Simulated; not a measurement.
Energy ranking of Rb2BrF3 structures

The calculation used DFT PBE, scalar-relativistic, plane waves, PAW. All cells share a 420 eV cutoff and Γ-centred k meshes spaced at most about 0.3 Å⁻¹ (about 0.25 or finer for metals, 2π included). Spin is collinear in cells that carry moments; the others ran without spin or lost their moments.

Energies over the elements count from the elements' standard structures at the same level (F₂ as a molecule), with no fitted energy shifts. The references include crystalline Br.

These are static total energies at zero pressure. Larger cells and other orderings weren't all tried, so the list isn't exhaustive. For metals, differences of a few meV/atom aren't resolved. No dispersion correction is applied, so the spacing and binding between layers, chains or molecules are poorly described (I-4m2), and this can change margins and order among such cells. Kohn–Sham gaps at this level usually fall short of measured ones. A magnetic state wasn't ruled out in cells without spin, among them Pmm2. The reference form of Br is held partly by dispersion forces, which this level lacks. Another magnetic order may lie lower.

Invented guesses were relaxed alike, and ends that match in structure, energy and magnetic state were merged. ΔE counts from the first row. Coordination counts Br or F atoms around Rb (for each partner element, those within 1.25 times its shortest distance or 1.15 times the sum of covalent radii, where it is the nearest in units of that sum or under 1.3; a plus sign parts groups by distance over the sum of covalent radii; a slash parts the counts of unlike sites).

| # | reached from | type and space group | atoms | Å³/atom | coordination | ΔE (meV/atom) | gap on mesh (eV) | moments |
| --- | --- | --- | --- | --- | --- | --- | --- | --- |
| 1 | Sr2PdO3 type (Immm) | Immm (No. 71) | 6 | 23.8 | Rb 11 | 0 | 0.00 | parallel, 0.2 μB |
| 2 | random cell | I-4m2 (No. 119) | 6 | 46.1 | Rb 6 | 3 | 2.28 | none |
| 3 | random cell | R-3m (No. 166) | 6 | 35.1 | Rb 2+4 | 16 | 3.57 | none |
| 4 | Pr2Al3Ge type (Pmm2) | Pmm2 (No. 25) | 6 | 25.3 | Rb 4+4/4+6 | 27 | 0.00 | none |

The first two are tied within the noise. The first: Space group Immm (No. 71), orthorhombic, a = 3.969 Å, b = 4.313 Å, c = 16.680 Å. Rb has 1 F at 2.77 Å, 4 F at 2.95 Å, 2 F at 3.30 Å and 4 Br at 3.94 Å; Br is surrounded by 2 F at 2.16 Å and 2 F at 2.94 Å; around F on a site of symmetry mm2 lie 1 Rb at 2.77 Å, 1 Br at 2.94 Å and 4 Rb at 2.95 Å; F on a site of symmetry mmm has 2 Br at 2.16 Å and 4 Rb at 3.30 Å. Its energy over the elements is −1.84 eV/atom. It lies below the elements, which doesn't yet make it stable against other compounds or structures. An observed structure of this formula, if there is one, may be missing.

```
CELL_PARAMETERS angstrom
-1.98460 2.15659 8.33991
1.98460 -2.15659 8.33991
1.98460 2.15659 -8.33991
ATOMIC_POSITIONS crystal
Rb 0.15773 0.65773 0.50000
Rb 0.84227 0.34227 0.50000
Br 0.50000 0.00000 0.50000
F 0.32402 0.82402 0.50000
F 0.67598 0.17598 0.50000
F 0.00000 0.00000 0.00000
```

The second: Space group I-4m2 (No. 119), tetragonal, a = 5.658 Å, c = 17.285 Å. Around Rb lie 2 F at 2.88 Å, 2 Br at 3.17 Å and 2 F at 3.17 Å; around Br lie 2 F at 1.98 Å and 4 Rb at 3.17 Å; F on a site of symmetry 2mm has 1 Br at 1.98 Å and 2 Rb at 2.88 Å; F on a site of symmetry -4m2 is surrounded by 4 Rb at 3.17 Å. Counting Br or F atoms around Rb, the first has Rb 11 and the second has Rb 6. Cells relaxed within their symmetry can be saddle points.

```
Rb Br F
1.0
    -2.82914    2.82914    8.64252
     2.82914   -2.82914    8.64252
     2.82914    2.82914   -8.64252
Rb Br F
2 1 3
Direct
  0.91700 0.41700 0.50000
  0.58300 0.08300 0.50000
  0.50000 0.50000 0.00000
  0.61475 0.61475 0.00000
  0.38525 0.38525 0.00000
  0.00000 0.00000 0.00000
```
